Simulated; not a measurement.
A single-point calculation of SnS in the rocksalt structure with a plane-wave code, at the level HSE06. The cell was relaxed with r2SCAN and then strained, so it isn't that functional's minimum.

Input file:
```yaml
crystal:
  lattice:
    - [0.0, 2.9035652204, 2.9035652204]
    - [2.9035652204, 0.0, 2.9035652204]
    - [2.9035652204, 2.9035652204, 0.0]
  atoms:
    - { symbol: Sn, position: [0.0, 0.0, 0.0] }
    - { symbol: S, position: [0.5, 0.5, 0.5] }
kpoints:
  mp_grid: { grid: [6, 6, 6] }
  band_path:
    path:
      - [0.0, 0.0, 0.0]
      - [0.5, 0.0, 0.5]
      - [0.625, 0.25, 0.625]
      - [0.375, 0.375, 0.75]
      - [0.5, 0.5, 0.5]
      - [0.5, 0.25, 0.75]
      - [0.5, 0.475, 0.525]
      - [-0.062419, -0.031331, 0.468831]
    npoints: 1
hamiltonian:
  xc: hse06
scf:
  occupations: { method: fermi_dirac, width: 0.02 }
  n_extra_bands: 4
output:
  forces: true
  stress: true
  eigenvalues: true
```

Wall time 19 s on 1 × NVIDIA H100 80GB HBM3 with 2 threads of AMD EPYC 7R13 Processor (Zen 3) (shared host), load about 2.7 per core; peak host memory 2.3 GiB.

Abridged output:
```
Functional definition: HSE06
Crystal: 2 atoms, lattice volume = 48.958 Å³
Basis set: ecut = 420 eV, 941 PW (Γ)
Bands: 14, of which v1, the nominal top of the filled ones, is band 10 counted from 1 (9 counted from 0)
Symmetry: 48 space group operations
Space group: Fm-3m (ITA 225)
k-points: 16 of 216
Exchange kernel: α = 0.2500, screened, ω = 0.2079 Å⁻¹, Wigner–Seitz truncation, v(0) = 1046.7307 eV·Å³, q-mesh 6×6×6
preconditioner: auto → none  [σ=0.020 eV  ℏωp=16.8 eV]
hybrid outer 1: dexx = +4.627e-3 eV, tail = 4.12e-5 eV
hybrid outer 2: dexx = +2.460e-7 eV, tail = 2.23e-8 eV, Δε = 3.93e-3 eV
NSCF: frozen V_eff on 8 k-points
Free energy (F): -6931.587518 eV
Fermi energy:    8.962937 eV
--- Per-component energies (eV) ---
  E_band       = -135.503371
  E_kinetic    = 289.841776
  E_local      = -1057.026927
  E_nonlocal   = -5.485789
  E_hartree    = 604.395943
  E_xc         = -379.084983
  E_vxc        = -147.543551
  E_exx        = -47.235659
  E_paw        = -4791.389906
  E_vpaw       = -329.609851
  E_ewald      = -1545.767500
  E_core_change = 0.165524
--- Forces (eV/Å), atoms counted from 1 ---
  atom   1  Sn      0.00000      0.00000      0.00000
  atom   2  S       0.00000      0.00000      0.00000
--- Stress (GPa, compression-positive) ---
       -0.447012       0.000000       0.000000
        0.000000      -0.447012       0.000000
        0.000000       0.000000      -0.447012
  P = ⅓ Tr σ = -0.4470 GPa (-4.470 kbar)
--- Band table (eV; the first three rows and the last of 16) ---
  k-point 0: bands = […, -15.4797, -7.2478, 3.2134, 5.3758, 5.3758, 5.3758, 14.0049, 14.0049, 14.0049, 14.9853]
  k-point 1: bands = […, -15.4754, -7.0095, 1.8455, 5.4121, 5.4121, 6.5376, 12.2304, 12.5292, 12.5292, 15.2241]
  k-point 2: bands = […, -15.4659, -6.4283, 0.0472, 5.5202, 5.5202, 7.8684, 10.3205, 10.9155, 10.9155, 16.0652]
  k-point 15: bands = […, -15.4540, -5.6506, 0.9521, 2.2198, 3.2199, 6.1950, 11.7742, 12.7820, 14.1573, 15.6544]
```

The rows of the band table are 0: (0, 0, 0) = Γ, 1: (0, 0, 1/6), 2: (0, 0, 1/3), 15: (1/6, -1/2, -1/3).

bands.tsv, columns around the gap (it counts bands from 0):
```tsv
# k_distance	band_5	band_6	band_7	band_8	band_9	band_10	band_11	band_12	band_13
# fermi_ev = 8.962940
# [0, 0, 0] at k_distance = 0.000000
# [0.5, 0, 0.5] at k_distance = 1.081978
# [0.625, 0.25, 0.625] at k_distance = 1.464515
# [0.375, 0.375, 0.75] at k_distance = 2.127088
# [0.5, 0.5, 0.5] at k_distance = 2.789661
# [0.5, 0.25, 0.75] at k_distance = 3.554735
# [0.5, 0.475, 0.525] at k_distance = 4.243301
# [-0.062419, -0.031331, 0.468831] at k_distance = 5.345603
# levels_relative_to = fermi_ev
0.000	-16.211	-5.750	-3.587	-3.587	-3.587	5.042	5.042	5.042	6.022
1.082	-14.640	-7.156	-6.922	-5.097	-5.097	2.909	5.742	5.742	5.819
1.465	-14.647	-8.399	-6.686	-4.575	-3.395	3.094	3.787	5.154	5.741
2.127	-14.647	-8.399	-6.686	-4.575	-3.395	3.094	3.787	5.154	5.741
2.790	-15.014	-9.743	-3.366	-3.366	-0.212	0.212	1.326	1.326	8.506
3.555	-14.604	-8.228	-6.279	-6.279	-1.802	1.680	4.551	4.551	7.935
4.243	-15.004	-9.722	-3.502	-3.402	-0.105	-0.084	1.387	1.681	8.427
5.346	-14.999	-9.710	-3.572	-3.423	-0.232	-0.020	1.422	1.828	8.386
```
In order the rows are Γ, X, U, K, L, W, (1/2, 0.475, 0.525), (-0.062, -0.031, 0.469).

HSE06 shows no clear gap: PBE's bands cross or nearly cross beside k = (1/2, 0.475, 0.525), and the 0.02 eV read at that one point says little, since a crossing moves with the functional. Edges are sought over the mesh and the listed points. The mean stress, -0.4 GPa, is small, and the program warns that its thresholds are loose for a hybrid's stress.

Simulation only: spin-unpolarised, and no claim that this is the phase found in nature.

Spin-orbit coupling is left out, which matters wherever the heavy atoms make up the band edges.

The meshes of the hybrids are coarse, so their gaps aren't converged to the digits shown.
